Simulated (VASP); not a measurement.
# W, density of states: which settings are enough?

W, Fm-3m (no. 225), 1 atom in the cell. PBE; PAW potentials W_sv (PBE set). VASP 6.6.1.

Wanted: density of states by 0.5 eV bins within 20 %; centre of the states within 12 eV below the valence top within 0.1 eV; states at the Fermi level within 20 %.

What the run is for: density of states.

Caution: the series after EDIFF ran at its loose choice, so their scatter is partly unfinished convergence.

Centre of the states within 12 eV below the valence top: counted from the Fermi level.

POSCAR:
```
W
1.0
    0.0000000000      2.0300000000      2.0300000000
    2.0300000000      0.0000000000      2.0300000000
    2.0300000000      2.0300000000      0.0000000000
W
1
Direct
    0.0000000000      0.0000000000      0.0000000000
```

The series start from Plane-wave cutoff (eV): 260; k-point mesh: 15 × 15 × 15; Energy points (NEDOS): 2001; Occupations for the DOS: ISMEAR=-5; Electronic threshold (eV): 1e-6; Precision mode (PREC): Accurate. Each series keeps the choices made before it, and each single choice may use up half of a tolerance. Times cover all steps of a run.

## Plane-wave cutoff (eV)

| Plane-wave cutoff (eV) | Density of states by 0.5 eV bins, largest deviation against the largest value | Centre of the states within 12 eV below the valence top (eV) | States at the Fermi level (states/eV/atom) | Time (s) |
|---|---|---|---|---|
| 180 | 1.8 % | -2.71 | 1.352 | 4.6 |
| 220 | 0.45 % | -2.70 | 1.392 | 4.5 |
| 260 | 0.19 % | -2.70 | 1.395 | 5.6 |
| 290 | 0.12 % | -2.70 | 1.396 | 5.6 |
| 360 | 0.022 % | -2.70 | 1.396 | 10 |
| 450 (reference) | 0 % | -2.70 | 1.396 | 15 |

Chosen: 180, the loosest value from which every tighter one stays within half of the tolerance.

## k-point mesh

| k-point mesh | Density of states by 0.5 eV bins, largest deviation against the largest value | Centre of the states within 12 eV below the valence top (eV) | States at the Fermi level (states/eV/atom) | Time (s) |
|---|---|---|---|---|
| 6 × 6 × 6 | 32 % | -2.81 | 0.8862 | 4.0 |
| 8 × 8 × 8 | 13 % | -2.69 | 1.231 | 4.1 |
| 10 × 10 × 10 | 13 % | -2.73 | 1.231 | 4.7 |
| 13 × 13 × 13 | 5.9 % | -2.73 | 1.481 | 5.5 |
| 15 × 15 × 15 | 4.5 % | -2.71 | 1.352 | 4.6 |
| 18 × 18 × 18 | 3.7 % | -2.72 | 1.434 | 7.1 |
| 23 × 23 × 23 | 1.6 % | -2.71 | 1.347 | 9.8 |
| 27 × 27 × 27 | 0.69 % | -2.72 | 1.344 | 12 |
| 34 × 34 × 34 (reference) | 0 % | -2.72 | 1.326 | 20 |

Chosen: 15 × 15 × 15.

## Energy points (NEDOS)

| Energy points (NEDOS) | Density of states by 0.5 eV bins, largest deviation against the largest value | Centre of the states within 12 eV below the valence top (eV) | States at the Fermi level (states/eV/atom) | Time (s) |
|---|---|---|---|---|
| 301 | 0.74 % | -2.76 | 1.362 | 5.1 |
| 501 | 0.92 % | -2.74 | 1.424 | 5.0 |
| 1001 | 0.13 % | -2.72 | 1.376 | 5.2 |
| 2001 | 0.22 % | -2.71 | 1.352 | 4.6 |
| 4001 (reference) | 0 % | -2.71 | 1.364 | 5.2 |

Chosen: 501.

## Occupations for the DOS

| Occupations for the DOS | Density of states by 0.5 eV bins, largest deviation against the largest value | Centre of the states within 12 eV below the valence top (eV) | States at the Fermi level (states/eV/atom) | Time (s) |
|---|---|---|---|---|
| ISMEAR=-5 | 0 % | -2.74 | 1.424 | 5.0 |
| ISMEAR=-4 | 0 % | -2.74 | 1.424 | 5.0 |
| ISMEAR=0 SIGMA=0.05 | 9.6 % | -2.72 | 1.285 | 4.6 |
| ISMEAR=0 SIGMA=0.1 | 9.2 % | -2.73 | 1.442 | 4.7 |
| ISMEAR=-15 SIGMA=0.025 | 0.31 % | -2.74 | 1.424 | 4.9 |
| ISMEAR=1 SIGMA=0.1 | 9.1 % | -2.72 | 1.409 | 4.6 |

Chosen: ISMEAR=-5; no other choice that stays within half of the tolerance saves 30 % of the time.

## Electronic threshold (eV)

| Electronic threshold (eV) | Density of states by 0.5 eV bins, largest deviation against the largest value | Centre of the states within 12 eV below the valence top (eV) | States at the Fermi level (states/eV/atom) | Time (s) |
|---|---|---|---|---|
| 0.001 | 0.25 % | -2.74 | 1.419 | 4.2 |
| 0.0001 | 0.25 % | -2.74 | 1.419 | 4.4 |
| 1e-5 | 0.037 % | -2.74 | 1.423 | 4.6 |
| 1e-6 (reference) | 0 % | -2.74 | 1.424 | 5.0 |

Chosen: 0.001.

## Precision mode (PREC)

| Precision mode (PREC) | Density of states by 0.5 eV bins, largest deviation against the largest value | Centre of the states within 12 eV below the valence top (eV) | States at the Fermi level (states/eV/atom) | Time (s) |
|---|---|---|---|---|
| Normal | 0.022 % | -2.74 | 1.419 | 3.5 |
| Accurate (reference) | 0 % | -2.74 | 1.419 | 4.2 |

Chosen: Normal.

## All choices together

| Input | Density of states by 0.5 eV bins, largest deviation against the largest value | Centre of the states within 12 eV below the valence top (eV) | States at the Fermi level (states/eV/atom) | Time (s) |
|---|---|---|---|---|
| the program's defaults in the DOS step but for cutoff and precision (naive) | 32 % | -2.78 | 0.9462 | 3.6 |
| chosen settings | 7.1 % | -2.74 | 1.419 | 3.5 |
| reference settings throughout | 0 % | -2.69 | 1.405 | 57 |

The tolerance is met.

## The input

INCAR.step1:
```
GGA = PE
ISMEAR = 1
SIGMA = 0.1
LWAVE = F
LCHARG = T
NBANDS = 21
PREC = Normal
LASPH = T
LREAL = F
ALGO = Normal
EDIFF = 0.001
NELM = 120
GGA_COMPAT = F
ENCUT = 180
LMAXMIX = 4
```

INCAR.step2:
```
GGA = PE
ISMEAR = -5
LWAVE = F
LCHARG = F
NBANDS = 21
PREC = Normal
LASPH = T
LREAL = F
ALGO = Normal
EDIFF = 0.001
NELM = 120
GGA_COMPAT = F
ENCUT = 180
LMAXMIX = 4
NEDOS = 501
LORBIT = 11
EMIN = -6.7235
EMAX = 18.2765
ICHARG = 11
```

KPOINTS.step1:
```
k-points
0
Gamma
  13 13 13
```

KPOINTS.step2:
```
Automatic mesh
0
Gamma
  15 15 15
  0 0 0
```

Commands (each step's output is kept before the next begins):
```
cat potpaw_PBE.64/W_sv/POTCAR > POTCAR
cp INCAR.step1 INCAR
cp KPOINTS.step1 KPOINTS
mpirun -np 1 vasp_std > vasp.out
cp INCAR.step2 INCAR
cp KPOINTS.step2 KPOINTS
mpirun -np 1 vasp_std > vasp.out
```

Limits: Spin-orbit coupling is off, though it shifts bands of the heavy elements by a tenth of an eV or more.

The chosen input took VASP 6.6.1 3.5 s on 1 core (Intel Xeon 6975P-C (Granite Rapids)), a shared host.
